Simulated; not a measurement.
Computed with an electronic-structure code, DFT PBE, scalar-relativistic, plane waves, PAW, and for the lanthanide a 4f-in-core norm-conserving potential. Settings: cutoff 690 eV, Γ-centred meshes spaced at most about 0.3 Å⁻¹, and about 0.25 Å⁻¹ or finer for metals (2π included), Gaussian smearing. No spin polarisation.

Each guess is relaxed in cell and atoms at zero pressure, on a coarse mesh first where it starts far from rest and then on a converged one. The steps can't lower the symmetry of the start, but it can rise. Energies are static (0 K, no zero-point motion).

Two unrelaxed guesses for HoSbTe₃:

A.

```
CELL_PARAMETERS angstrom
5.39050 0.00000 0.00000
0.00000 5.39050 0.00000
0.00000 0.00000 5.39050
ATOMIC_POSITIONS crystal
Ho 0.50000 0.50000 0.50000
Sb 0.00000 0.00000 0.00000
Te 0.00000 0.50000 0.50000
Te 0.50000 0.00000 0.50000
Te 0.50000 0.50000 0.00000
```

B.

```
CELL_PARAMETERS angstrom
6.05598 0.00000 0.00000
-3.02799 5.24464 0.00000
0.00000 0.00000 5.00222
ATOMIC_POSITIONS crystal
Ho 0.00000 0.00000 0.00000
Sb 0.00000 0.00000 0.50000
Te 0.50000 0.00000 0.50000
Te 0.00000 0.50000 0.50000
Te 0.50000 0.50000 0.50000
```

Problem. Where do they end, and which end is lower?

Solution. A ends lower, by 270 meV/atom. A: Pm-3m at 31.3 Å³/atom → Pm-3m (cubic perovskite type) at 38.4 Å³/atom; B: P6/mmm at 31.8 Å³/atom → P6/mmm at 42.0 Å³/atom. Counting Sb or Te atoms around Ho (for each partner element, those within 1.25 times its shortest distance or 1.15 times the sum of covalent radii, where it is the nearest in units of that sum or under 1.3), the end of A has Ho 6 and the end of B has Ho 2. End of A. Conventional cell: a = 5.767 Å. Ho is surrounded by 6 Te at 2.88 Å; Sb is surrounded by 12 Te at 4.08 Å (long against the sum of covalent radii); Te has 2 Ho at 2.88 Å, 4 Sb at 4.08 Å and 8 Te at 4.08 Å. End of B. Conventional cell: a = 6.509 Å, c = 5.729 Å. Ho is surrounded by 2 Sb at 2.86 Å; Sb is surrounded by 2 Ho at 2.86 Å and 6 Te at 3.25 Å; Te has 2 Sb at 3.25 Å and 4 Te at 3.25 Å.

Ends held by symmetry can be saddle points. Neither end is the lowest form computed: that has space group P4/mmm (No. 123) and lies 105 meV/atom below the better end. These runs have no spin–orbit coupling, which can matter for Sb and Te. Some structure types and database cells were kept out of the candidates from the start, so a known form may be missing.

The lanthanide is trivalent by construction, without f bands, f moments or other valences.
